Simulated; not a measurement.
A trial cell of AlGa₃N₄, before relaxation:

```xyz
8
Lattice="3.4126 0.0000 0.0000 0.0000 3.4126 0.0000 0.0000 0.0000 9.6522" Properties=species:S:1:pos:R:3 pbc="T T T"
Al    1.7063    1.7063    4.8261
Ga    0.0000    0.0000    7.2392
Ga    0.0000    0.0000    2.4131
Ga    1.7063    1.7063    0.0000
N     1.7063    0.0000    6.0326
N     0.0000    1.7063    3.6196
N     1.7063    0.0000    1.2065
N     0.0000    1.7063    8.4457
```

The calculation used an electronic-structure code, DFT PBE, scalar-relativistic, plane waves, PAW. Cutoff 420 eV, Gaussian smearing, Γ-centred meshes. Cell and atoms relax first on a coarse mesh and then on a converged one. In between, the cell is made exact in the group found at 0.06 Å. The steps can't lower the symmetry of their start. No spin polarisation.

A guess keeps its type if space group and coordination stay and the shape of the cell changes little (axis ratios within about 15 %, angles within 6°); the volume may change.

Problem. Does this structure survive the relaxation?

Solution. It keeps its type. The symmetry stays P-4m2 (No. 115). The volume per atom shrinks by 18.3 %, from 14.1 to 11.5 Å³. The shortest distance goes from 2.09 Å (Al–N and Ga–N) to 1.91 Å (Al–N). The ratio c/a of the conventional cell changes by a factor of 1.00. Counting neighbours within 15 % of an atom's shortest distance, the start has Al 4, Ga 4, N 4 and the end Al 4, Ga 4, N 4.

The last run used an 8×8×4 mesh (in the run's order of axes) for its 8-atom cell and Gaussian smearing of 0.02 eV. Symmetry constrained the relaxation, so the result can be a saddle point.

Wall times with 8 atoms in the input, where recorded: PBE single point, 9.4 s; PBE cell relaxation (2 runs), 41 to 68 s each. They ran on one thread of Intel Xeon Platinum 8259CL (Skylake/Cascade Lake). Launch command: `dft run input.yaml --threads 1 --pin off --max-ram 2560MiB --backend cpu --events-out ev --progress --plain --runs-dir out`. Each time covers all that its run computed. The hosts were shared, so the times are rough. The program was a development build.
